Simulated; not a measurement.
# Structure search for CaHf₃

Theory: DFT PBE, scalar-relativistic, plane waves, PAW. Settings: cutoff 420 eV, Γ-centred meshes spaced at most about 0.3 Å⁻¹, and about 0.25 Å⁻¹ or finer for metals (2π included), Gaussian smearing. No spin polarisation.

The zero of energy is the elements' standard structures at the same level; no fitted shifts are applied.

Temperature and zero-point effects are left out. Only the structures computed here compete, so a lower one can exist. Spin–orbit coupling, which can matter for Hf, is left out.

Invented guesses were relaxed alike, and ends that match in structure were merged. ΔE counts from the first row. Coordination counts all near atoms (those within 1.25 times the shortest distance at each site; a plus sign parts nearer from farther groups; a slash parts the counts of unlike sites). The ends were matched against large subsets of the Crystallography Open Database and the Materials Project, so a missing match doesn't prove that a structure is unreported.

```csv
#,reached from,type and space group,atoms,Å³/atom,coordination,ΔE (meV/atom),gap on mesh (eV),in databases
1,random cell,"Cu3Au (L1_2), Pm-3m (No. 221)",4,24.5,"Ca 12, Hf 12",0,0.00,no match
2,random cell,"BiF3 (D0_3), Fm-3m (No. 225)",4,24.4,"Ca 8+6, Hf 8+6",119,0.00,no match
3,Na3As type (P6_3/mmc),"Na3As, P6_3/mmc (No. 194)",8,25.9,"Ca 11, Hf 3+6/11",397,0.00,no match
```

The lowest: Space group Pm-3m (No. 221), cubic, a = 4.608 Å. Ca has 12 Hf at 3.26 Å; around Hf lie 4 Ca at 3.26 Å and 8 Hf at 3.26 Å. Its energy over the elements is +0.41 eV/atom. A positive value: parting into the elements would lower its energy. An observed structure of this formula, if there is one, may be missing.

```
Ca Hf
1.0
     4.60790    0.00000    0.00000
     0.00000    4.60790    0.00000
     0.00000    0.00000    4.60790
Ca Hf
1 3
Direct
  0.00000 0.00000 0.00000
  0.00000 0.50000 0.50000
  0.50000 0.00000 0.50000
  0.50000 0.50000 0.00000
```

The second: Space group Fm-3m (No. 225), cubic, a = 7.307 Å. Ca has 8 Hf at 3.16 Å and 6 Hf at 3.65 Å; Hf on a site of symmetry -43m has 4 Ca at 3.16 Å, 4 Hf at 3.16 Å and 6 Hf at 3.65 Å; Hf on a site of symmetry m-3m is surrounded by 8 Hf at 3.16 Å and 6 Ca at 3.65 Å. Counting all near atoms, the first has Ca 12, Hf 12 and the second has Ca 8+6, Hf 8+6. Cells relaxed within their symmetry can be saddle points. Some structure types and database cells were kept out of the candidates from the start, so a known form may be missing.
